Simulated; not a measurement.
Molecular dynamics on a 1×1×1 supercell (4 atoms) of TlSbSe₂ (ordering on rocksalt), relaxed with r2SCAN. Forces come from r2SCAN in a PAW code: Langevin thermostat and barostat (NPT), 100 K, steps of 2 fs. Classical nuclei, no spin polarisation; a few dozen steps show the first response, not equilibrium. The structure comes from a prototype and may be hypothetical.

```yaml
crystal:
  lattice:
    - [2.095686489, 1.2099451586, 7.5726801846]
    - [-2.095686489, 1.2099451586, 7.5726801846]
    - [0.0, -2.4198903171, 7.5726801846]
  atoms:
    - { symbol: Tl, position: [1.0, 0.0, 0.0] }
    - { symbol: Sb, position: [0.5, 0.5, 0.5] }
    - { symbol: Se, position: [0.2372774895, 0.2372774895, 0.2372774895] }
    - { symbol: Se, position: [0.7627225105, 0.7627225105, 0.7627225105] }
kpoints:
  mp_grid: { grid: [4, 4, 4] }
hamiltonian:
  xc: r2scan
scf:
  occupations: { method: fermi_dirac, width: 0.02 }
md:
  ensemble: npt_langevin
  temperature: 100
  timestep: 2.0
  n_steps: 20
  initial_velocities: maxwell_boltzmann
  seed: 5548
```

Run as `dft run input.yaml --threads 4 --pin off --max-ram 3686MiB --backend cpu --events-out ev --progress --plain --runs-dir out`. Wall time 4.5 min on 4 threads of Arm Neoverse N1, with other jobs on the host, load about 0.9 per core; peak host memory 0.81 GiB.

```csv
step,t (fs),T (K),free energy F from step 0 (meV/atom),kinetic energy (meV/atom),pressure (GPa),volume (Å³/atom),largest force (eV/Å)
0,0,75,0.0,9.7,-0.13,28.80,0.01
1,2,79,0.0,10.2,-0.12,28.81,0.02
2,4,65,0.1,8.5,-0.15,28.82,0.03
3,6,61,0.1,7.9,-0.16,28.82,0.04
4,8,64,0.1,8.2,-0.17,28.83,0.05
5,10,59,0.2,7.6,-0.20,28.84,0.05
6,12,63,0.2,8.1,-0.24,28.87,0.05
7,14,57,0.3,7.3,-0.26,28.88,0.06
8,16,42,0.3,5.4,-0.27,28.88,0.06
9,18,51,0.3,6.6,-0.26,28.88,0.06
10,20,53,0.3,6.9,-0.25,28.88,0.06
11,22,57,0.3,7.3,-0.23,28.87,0.06
12,24,65,0.2,8.4,-0.19,28.85,0.05
13,26,54,0.1,6.9,-0.15,28.83,0.05
14,28,71,0.1,9.2,-0.07,28.79,0.06
15,30,76,0.1,9.8,0.00,28.76,0.07
16,32,93,0.1,12.0,0.06,28.74,0.09
17,34,117,0.2,15.1,0.12,28.72,0.10
18,36,107,0.2,13.8,0.15,28.70,0.11
19,38,98,0.3,12.7,0.16,28.70,0.11
20,40,94,0.3,12.1,0.16,28.70,0.11
```

The temperature starts at 75 K, is lowest at step 8 (42 K, 16 fs) and ends at 94 K. The first value is 3/4 of the setting, since velocities are drawn without the motion of the centre of mass and T is counted over all atoms.

Positions (Å) and forces (eV/Å) at step 20:
```
cell (Å): 2.093 1.209 7.564; -2.093 1.209 7.564; 0.000 -2.417 7.564
Tl   2.078   1.194   7.589     0.010   0.032  -0.012
Sb  -0.004   0.026  11.335    -0.007  -0.022   0.071
Se   0.009   0.051   5.350    -0.024  -0.037   0.051
Se   0.001   0.037  17.287     0.020   0.027  -0.110
```
